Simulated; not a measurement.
Level of theory: DFT PBE, scalar-relativistic, plane waves, PAW, and for the lanthanide a 4f-in-core norm-conserving potential. Cutoff 660 eV, Γ-centred meshes of about 0.25 Å⁻¹ or finer for metals and 0.3 Å⁻¹ for insulators (2π included), Gaussian smearing. No spin polarisation.

Relaxed structures of PrInBr₄, with energies over the first row. Coordination counts Br atoms around In and Pr (those within 1.25 times the shortest such distance or 1.15 times the sum of covalent radii, 1.27 where that leaves under three; the shortest distance is added where it exceeds 1.18 times the sum of covalent radii).

| # | form | sites | V (Å³/atom) | coordination | ΔE (meV/atom) |
| --- | --- | --- | --- | --- | --- |
| 1 | Cmmm | Pr 2c; In 2a; Br 4h, 4i | 42.9 | Pr 6, In 6 from 3.2 Å | 0 |
| 2 | R-3m | Pr 3b; In 3a; Br 6c, 6c | 35.8 | Pr 8, In 8 from 3.4 Å | 12 |

A further structure, relaxed alike:

```cif
data_structure
_symmetry_space_group_name_H-M 'P4/mmm'
_symmetry_Int_Tables_number 123
_cell_length_a 5.1403
_cell_length_b 5.1403
_cell_length_c 7.9194
_cell_angle_alpha 90.000
_cell_angle_beta 90.000
_cell_angle_gamma 90.000
_cell_volume 209.25
loop_
_atom_site_label
_atom_site_type_symbol
_atom_site_symmetry_multiplicity
_atom_site_Wyckoff_symbol
_atom_site_fract_x
_atom_site_fract_y
_atom_site_fract_z
_atom_site_occupancy
Pr1 Pr 1 a 0.00000 0.00000 0.00000 1
In1 In 1 d 0.50000 0.50000 0.50000 1
Br1 Br 4 i 0.50000 0.00000 0.77940 1
```

Problem. Where does it fall in the ranking, and at what energy?

Solution. It is the highest, 24 meV/atom above row 1, with space group P4/mmm (No. 123) and 34.9 Å³/atom. Counting Br atoms around In and Pr, this cell has Pr 8, In 8 from 3.4 Å and row 1 has Pr 6, In 6 from 3.2 Å. Around Pr lie 8 Br at 3.11 Å; around In lie 8 Br at 3.39 Å; Br is surrounded by 2 Pr at 3.11 Å, 2 In at 3.39 Å and 5 Br at 3.49–3.63 Å.

With atoms moved at random, row 1 came back, yet its phonons dip to 7i cm⁻¹, so its stability is open. Other cells relaxed within their symmetry can be saddle points.

The lanthanide is trivalent by construction, without f bands, f moments or other valences.

Wall-clock times, where recorded: PBE cell relaxation (3 runs, 6 atoms), 1.7 to 3.1 min each on one thread; PBE phonon run, 13 min on 3 threads. They ran on Arm Neoverse V2. Launch command of the longest: `dft run input.yaml --threads 3 --pin off --max-ram 8448MiB --backend cpu --events-out ev --progress --plain --runs-dir out`. This isn't a like-for-like benchmark. The hosts were shared, so the times are rough. The program was a development build.
